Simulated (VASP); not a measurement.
Set up this calculation in VASP 6.6.1, as the native input.

```yaml
Task: single point
Functional: PBE
Potentials_or_basis: VASP PAW PBE potentials, release 64 (Zr_sv, P)
Cutoff: 520 eV
k_mesh: 20 × 12 × 1
Occupations: gaussian, width 0.1 eV
Spin: no spin polarisation
Dipole_correction: yes
Further_INCAR_settings: ALGO = Fast; EDIFF = 1e-06; NBANDS = 16
```

The structure of ZrP lies in POSCAR:

```
ZrP
1.0
    2.8169915459      0.0000000000      0.0000000000
    0.0000000000      5.0300181748      0.0000000000
    0.0000000000      0.0000000000     23.8000000000
Zr P
1 1
Direct
    0.0000000000      0.5000000000      0.2941176471
    0.0000000000      0.0000000000      0.2941176471
```

The cell was built by a generator and needn't be a form met in nature.

The cell isn't the ideal one: thin slice cut from a crystal along (101).

These files were run (other wordings do the same):

INCAR

```
PREC = Accurate
ENCUT = 520
EDIFF = 1E-6
ISMEAR = 0
SIGMA = 0.1
LREAL = F
LASPH = T
NELM = 100
ALGO = Fast
ISIF = 2
LWAVE = F
LCHARG = F
LDIPOL = T
IDIPOL = 3
DIPOL = 0.5 0.5 0.294
GGA = PE
NBANDS = 16
```

KPOINTS

```
Automatic mesh
0
Gamma
  20 12 1
```

Potentials or basis: VASP PAW PBE potentials, release 64 (Zr_sv, P).

Launch:

```bash
$ cat potpaw_PBE.64/Zr_sv/POTCAR potpaw_PBE.64/P/POTCAR > POTCAR
$ mpirun -np 1 vasp_std > vasp.out
```

It gave:

```yaml
Band_gap_on_the_k_mesh: none (metal or under the smearing width)
```

Run time: 7.7 min on 1 thread of AMD EPYC 9R14 (Zen 4), with other jobs on the host, peak memory 0.68 GiB.
